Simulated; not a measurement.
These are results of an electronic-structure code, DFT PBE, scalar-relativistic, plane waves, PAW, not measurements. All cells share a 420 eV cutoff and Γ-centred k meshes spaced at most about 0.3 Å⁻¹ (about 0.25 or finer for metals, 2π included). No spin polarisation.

Formation energies are uncorrected and refer to the elements' standard structures at the same level (F₂ as a molecule).

Temperature and zero-point effects are left out. Only the structures computed here compete, so a lower one can exist. Kohn–Sham gaps at this level usually fall short of measured ones.

A search for MgCdF4 gave 6 distinct relaxed structures. Coordination counts F atoms around Cd and Mg (those within 1.25 times the shortest such distance or 1.15 times the sum of covalent radii; the shortest distance is added where it is long for a bond). Cells relaxed within their symmetry can be saddle points.

Question: What is the best candidate for MgCdF4?

Answer: The one with space group P-43m (No. 215), reached from: H4BrN type (P-43m). It has a = 4.653 Å, 16.8 Å³/atom, a gap of 4.14 eV on the mesh. Mg is surrounded by 4 F at 1.89 Å; Cd is surrounded by 4 F at 2.14 Å; around F lie 1 Mg at 1.89 Å and 1 Cd at 2.14 Å. Its energy over the elements is −2.660 eV/atom. A negative formation energy is needed for stability but isn't enough: competing phases decide. An observed structure of this formula, if there is one, may be missing.

```
CELL_PARAMETERS angstrom
4.65264 0.00000 0.00000
0.00000 4.65264 0.00000
0.00000 0.00000 4.65264
ATOMIC_POSITIONS crystal
Mg 0.50000 0.50000 0.50000
Cd 0.00000 0.00000 0.00000
F 0.26594 0.26594 0.73406
F 0.26594 0.73406 0.26594
F 0.73406 0.26594 0.26594
F 0.73406 0.73406 0.73406
```

Question: How much higher is the F-43m structure with 24.3 Å³/atom and coordination Mg 12 from 3.5 Å, Cd 4 (reached from: random cell)?

Answer: 1.57 eV/atom. It has no gap on its mesh.

Question: How much higher is the F-43m structure with 12.3 Å³/atom and coordination Mg 12 from 2.8 Å, Cd 12 from 2.8 Å (reached from: HfTaV4 type (F-43m))?

Answer: 1.60 eV/atom. It has no gap on its mesh.
